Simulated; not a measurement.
**Computed properties of TlSbSe2 (ordering on rocksalt)**

All numbers come from a plane-wave code. All values are calculated for a non-magnetic cell, which may be hypothetical.

An ordered 4-atom cell of TlSbSe2 on the rocksalt lattice (R-3m), relaxed with r2SCAN. Space group R-3m (No. 166), trigonal; conventional cell a = 4.191 Å, c = 22.718 Å, 28.80 Å³ an atom. Tl has 6 Se at 3.26 Å; Sb has 6 Se at 2.90 Å; Se has 3 Sb at 2.90 Å and 3 Tl at 3.26 Å.

```yaml
crystal:
  lattice:
    - [2.09569, 1.20995, 7.57267]
    - [-2.09569, 1.20995, 7.57267]
    - [0.00000, -2.41990, 7.57267]
  atoms:
    - { symbol: Tl, position: [0.00000, 0.00000, 0.00000] }
    - { symbol: Sb, position: [0.50000, 0.50000, 0.50000] }
    - { symbol: Se, position: [0.23728, 0.23728, 0.23728] }
    - { symbol: Se, position: [0.76272, 0.76272, 0.76272] }
```

Relaxed lattice by functional, symmetry kept:
```
functional  k mesh  a (Å)   c (Å)  volume (Å³/atom)
       PBE   8×8×8  4.229  22.808             29.43
    r2SCAN   6×6×6  4.191  22.718             28.80
    PBEsol   6×6×6  4.154  22.037             27.44
       LDA   6×6×6  4.120  21.562             26.42
     HSE06   4×4×4  4.177  22.699             28.58
```

Gaps on the r2SCAN cell, each the least over its mesh and the special points:

| level | k mesh | gap (eV) | kind | edges | least direct gap (eV) | rough cost |
| --- | --- | --- | --- | --- | --- | --- |
| LDA | 8×8×8 | 0.07 | direct | Γ–S₀ (0.05) | 0.07 | 13 core-seconds |
| PBE+SOC | 8×8×8 | 0.08 | indirect | Γ–S₀ (0.05) → F | 0.16 | 110 core-seconds |
| r2SCAN | 8×8×8 | 0.04 | direct | Γ | 0.04 | 40 core-seconds |

All runs use a smearing of 0.02 eV.
Wave cutoffs: 420 eV, 500 eV (r2SCAN).
Points off the special ones are mesh points or PBE's searched band edges, reused at the other levels. PBE's own run along the path (0.13 eV) came before the search for the edges and missed one, so it isn't listed.
Costs come from shared machines and give only the order. The runs had 2 threads of Arm Neoverse V2, on a shared host.

With r2SCAN the gap is 0.04 eV and direct, at Γ. (This is within a few times the smearing of 0.02 eV, so the filling near the edges can be smeared.)

The levels disagree on the kind of gap: direct with LDA, r2SCAN; indirect with PBE+SOC.

Only the levels marked +SOC include spin-orbit coupling.

Gaps or overlaps of about a tenth of an eV are at the limit of these meshes: between the points read a gap can be smaller or closed.
